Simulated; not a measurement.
## LaScN2 (ordering on wurtzite): the band gap by level of theory

All numbers come from a plane-wave code. All values are calculated for a non-magnetic cell, which may be hypothetical.

Structure: LaScN2 as one 8-atom ordering (P3m1) on the wurtzite lattice (it has left that coordination), at its r2SCAN minimum. The symmetry is P3m1 (No. 156, trigonal); a = 3.897 Å, c = 10.886 Å in the conventional setting, 17.90 Å³ an atom. Sc has 4 N at 2.00–2.26 Å; La has 4 N at 2.32–2.62 Å; Sc has 5 N at 2.07–2.39 Å; La has 4 N at 2.34–2.59 Å; N has 4 Sc at 2.00–2.26 Å; N has 4 La at 2.34–2.62 Å; N has 1 Sc at 2.07 Å and 3 La at 2.32 Å; N has 4 Sc at 2.26–2.39 Å and 1 La at 2.59 Å.

```cif
data_structure
_symmetry_space_group_name_H-M 'P3m1'
_symmetry_Int_Tables_number 156
_cell_length_a 3.8975
_cell_length_b 3.8975
_cell_length_c 10.8861
_cell_angle_alpha 90.000
_cell_angle_beta 90.000
_cell_angle_gamma 120.000
_cell_volume 143.21
loop_
_atom_site_label
_atom_site_type_symbol
_atom_site_symmetry_multiplicity
_atom_site_Wyckoff_symbol
_atom_site_fract_x
_atom_site_fract_y
_atom_site_fract_z
_atom_site_occupancy
Sc1 Sc 1 b 0.33333 0.66667 0.01684 1
La1 La 1 b 0.33333 0.66667 0.45892 1
Sc2 Sc 1 c 0.66667 0.33333 0.21540 1
La2 La 1 c 0.66667 0.33333 0.75769 1
N1 N 1 b 0.33333 0.66667 0.20052 1
N2 N 1 b 0.33333 0.66667 0.69914 1
N3 N 1 c 0.66667 0.33333 0.40576 1
N4 N 1 c 0.66667 0.33333 0.99574 1
```

Relaxed lattice by functional, symmetry kept:
```json
{"functional": "PBE", "k mesh": "6×6×2", "a (Å)": "3.907", "c (Å)": "10.908", "volume (Å³/atom)": "18.03"}
{"functional": "r2SCAN", "k mesh": "12×12×2", "a (Å)": "3.897", "c (Å)": "10.886", "volume (Å³/atom)": "17.90"}
```

Band edges at fixed r2SCAN geometry:
```tsv
level	k mesh	gap (eV)	kind	edges	least direct gap (eV)
PBE	12×12×2	1.64	indirect	K → Γ	1.81
PBE+SOC	12×12×2	1.64	indirect	K → Γ	1.79
r2SCAN	12×12×2	1.97	indirect	K → Γ	2.07
HSE06	6×6×2	2.64	indirect	K → Γ	2.79
PBE0	6×6×2	3.33	indirect	K → Γ	3.50
```
PBE: smearing of 0.02 eV; the others have fixed occupations.
Wave cutoffs: 420 eV, 500 eV (r2SCAN).

HSE06 gives an indirect gap of 2.64 eV, from K to Γ; the least direct gap is 2.79 eV at K. Spin-orbit coupling changes the PBE gap by 0.00 eV, to 1.64 eV.

r2SCAN covers 33 % of the step from PBE to HSE06. For gaps to 0.1 eV, spin-orbit coupling (up to 0.02 eV here) can be left out. All these functionals give a gap of the same kind, indirect.

r2SCAN (ground state on 6×6×2): ε∞: 6.64 along x and y, 6.71 along z. Born charges, averaged over directions: Sc +2.81 to +3.03, La +3.62 to +3.90, N -3.80 to -2.89 e. The program notes that the ground state's band table doesn't vouch for all the bands that the response reads.

Only the levels marked +SOC include spin-orbit coupling.

The meshes of the hybrids are coarse, so their gaps aren't converged to the digits shown.

Time and hardware: 8 timed runs behind this (inputs of 8 atoms) took 18 to 94 s of wall time each (median 66 s), on 2 threads of AMD EPYC 7R13 (Zen 3), plus one NVIDIA H100 GPU for 4 of the runs. Among them: PBE band structure, 18 s on 2 threads; r2SCAN single point, 20 s on 2 threads; PBE relaxation, 64 s on 2 threads; HSE06 single point, 68 s on one NVIDIA H100 GPU, with 2 threads; PBE0 single point, 71 s on one NVIDIA H100 GPU, with 2 threads; r2SCAN relaxation, 94 s on 2 threads. Launch command of the longest: `dft run input.yaml --threads 2 --pin off --max-ram 20275MiB --backend cpu --events-out ev --progress --plain --runs-dir out`. This isn't a like-for-like benchmark. The hosts were shared with other jobs. The program was a development build.
